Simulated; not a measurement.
## PbFCl-type AcClO

Computed with an electronic-structure code (plane waves, PAW, 600 eV cutoff): PBE, scalar-relativistic, no spin polarisation, 6×6×4 k-mesh, Gaussian smearing of 0.05 eV. The datasets are the program's generated set soft_2.

```xyz
6
Lattice="4.2732 0.0000 0.0000 0.0000 4.2732 0.0000 0.0000 0.0000 7.1765" Properties=species:S:1:pos:R:3 pbc="T T T"
Ac    2.1366    0.0000    1.2681
Ac    0.0000    2.1366    5.9084
O     0.0000    0.0000    0.0000
O     2.1366    2.1366    0.0000
Cl    2.1366    0.0000    4.5286
Cl    0.0000    2.1366    2.6478
```

The compound is reported in the structure type of the start.

The run above is the reference. The same cell was run again with other input settings; several of them aren't fit for production, so the rows show the settings' effect and aren't properties of the material.

```tsv
keys changed	outcome	ΔE (meV/atom)	P (GPa)	gap on the mesh (eV)	cell moment (μB)	largest force component (eV/Å)	SCF iterations	rough core-seconds	new warnings
none (reference)	converged	0.0	0.0	4.46	–	0.002	–	–	–
scf.occupations.width: 0.05 → null; scf.occupations.method: "gaussian" → "tetrahedron_uncorrected"; hamiltonian.dispersion: "d3bjatm"	converged	–	-3.5	4.46	–	0.051	9	22	band table not solved further
hamiltonian.hubbard: {"sites": [{"species": "Ac", "l": "f", "u_eff": 3.0}], "double_counting": "fll"}; kpoints.mp_grid.shift: [0.5, 0.5, 0.5]; hamiltonian.xc: "pbe" → "lda"	converged	–	-3.8	4.74	–	0.112	9	11	–
kpoints.mp_grid.shift: [0.5, 0.5, 0.5]	converged	0.0	0.0	4.75	–	0.002	10	10	–
scf.occupations.width: 0.05 → null; scf.occupations.method: "gaussian" → "tetrahedron_uncorrected"	converged	0.0	0.0	4.46	–	0.002	9	19	band table not solved further
scf.algorithm: "direct_min"	converged	0.0	0.0	4.46	–	0.002	10	80	–
```

ΔE is the energy with the smearing extrapolated to zero. It is left out where the change alters the Hamiltonian or the spin treatment. The varied runs start from atomic densities (corrected by the program's trained start where that serves), with the default search for lower states unless a row changes it.

Task: What happens with these changes: scf.occupations.method: "gaussian" → "methfessel_paxton"; scf.occupations.width: 0.05 → 0.1; hamiltonian.xc: "pbe" → "r2scan"?

Result: outcome converged, P (GPa) -0.9, gap on the mesh (eV) 4.89, largest force component (eV/Å) 0.041, SCF iterations 9, rough core-seconds 27.

Task: What happens with these changes: scf.eigensolver.kind: "davidson"; kpoints.mp_grid.grid: [6, 6, 4] → [3, 3, 2]?

Result: outcome converged, ΔE (meV/atom) 0.6, P (GPa) 0.0, gap on the mesh (eV) 4.46, largest force component (eV/Å) 0.005, SCF iterations 9, rough core-seconds 8.

Changing scf.algorithm only steers the path to self-consistency, so the energy stays within 0.5 meV/atom.

The pair part of a dispersion correction pulls inward (a three-body part mostly pushes out), and in metals and ionic crystals with large ions it often overbinds.

1 further run (cut off, refused for memory, with changed atoms or starts, or in doubt) is left out.

Of the reference: Semilocal functionals underestimate band gaps, commonly by a third or more. Spin–orbit coupling, which matters for such heavy elements, is left out.
